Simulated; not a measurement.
Level of theory: DFT PBE, scalar-relativistic, plane waves, PAW. All cells share a 420 eV cutoff and Γ-centred k meshes spaced at most about 0.3 Å⁻¹ (about 0.25 or finer for metals, 2π included). No spin polarisation.

Each guess is relaxed in cell and atoms at zero pressure, on a coarse mesh first where it starts far from rest and then on a converged one. The steps can't lower the symmetry of the start, but it can rise. Energies are static (0 K, no zero-point motion).

Two unrelaxed guesses for MgHgBr₃:

A.

```cif
data_structure
_symmetry_space_group_name_H-M 'Pm-3m'
_symmetry_Int_Tables_number 221
_cell_length_a 5.3426
_cell_length_b 5.3426
_cell_length_c 5.3426
_cell_angle_alpha 90.000
_cell_angle_beta 90.000
_cell_angle_gamma 90.000
_cell_volume 152.50
loop_
_atom_site_label
_atom_site_type_symbol
_atom_site_symmetry_multiplicity
_atom_site_Wyckoff_symbol
_atom_site_fract_x
_atom_site_fract_y
_atom_site_fract_z
_atom_site_occupancy
Mg1 Mg 1 b 0.50000 0.50000 0.50000 1
Hg1 Hg 1 a 0.00000 0.00000 0.00000 1
Br1 Br 3 c 0.50000 0.00000 0.50000 1
```

B.

```cif
data_structure
_symmetry_space_group_name_H-M 'P4mm'
_symmetry_Int_Tables_number 99
_cell_length_a 4.8291
_cell_length_b 4.8291
_cell_length_c 6.1046
_cell_angle_alpha 90.000
_cell_angle_beta 90.000
_cell_angle_gamma 90.000
_cell_volume 142.36
loop_
_atom_site_label
_atom_site_type_symbol
_atom_site_symmetry_multiplicity
_atom_site_Wyckoff_symbol
_atom_site_fract_x
_atom_site_fract_y
_atom_site_fract_z
_atom_site_occupancy
Mg1 Mg 1 a 0.00000 0.00000 0.98389 1
Hg1 Hg 1 b 0.50000 0.50000 0.68722 1
Br1 Br 2 c 0.00000 0.50000 0.50068 1
Br2 Br 1 b 0.50000 0.50000 0.10014 1
```

Question: Where do they end, and which end is lower?

Answer: A ends lower, by 143 meV/atom. A: Pm-3m at 30.5 Å³/atom → Pm-3m (cubic perovskite type) at 29.7 Å³/atom; B: P4mm at 28.5 Å³/atom → P4mm at 40.6 Å³/atom. Counting Br atoms around Hg and Mg (those within 1.25 times the shortest such distance or 1.15 times the sum of covalent radii; the shortest distance is added where it is long for a bond), the end of A has Mg 6, Hg 12 from 3.7 Å and the end of B has Mg 4, Hg 1. End of A. Conventional cell: a = 5.295 Å. Mg is surrounded by 6 Br at 2.65 Å; Hg is surrounded by 12 Br at 3.74 Å (long contacts); Br has 2 Mg at 2.65 Å, 4 Hg at 3.74 Å and 8 Br at 3.74 Å. End of B. Conventional cell: a = 5.045 Å, c = 7.978 Å. Around Mg lie 4 Br at 2.62 Å; Hg has 1 Br at 2.69 Å and 4 Br at 3.37 Å; around Br on a site of symmetry 2mm lie 2 Mg at 2.62 Å and 2 Hg at 3.37 Å; 1 more site not described.

Ends held by symmetry can be saddle points. No dispersion correction is applied, so the spacing and binding between layers, chains or molecules are poorly described (P4mm), and this can change margins and order among such cells. Spin–orbit coupling, which can matter for Hg, is left out. In Pm-3m, P4mm an odd number of electrons in the primitive cell allows no gap without spin; a larger cell or a magnetic state could open one.
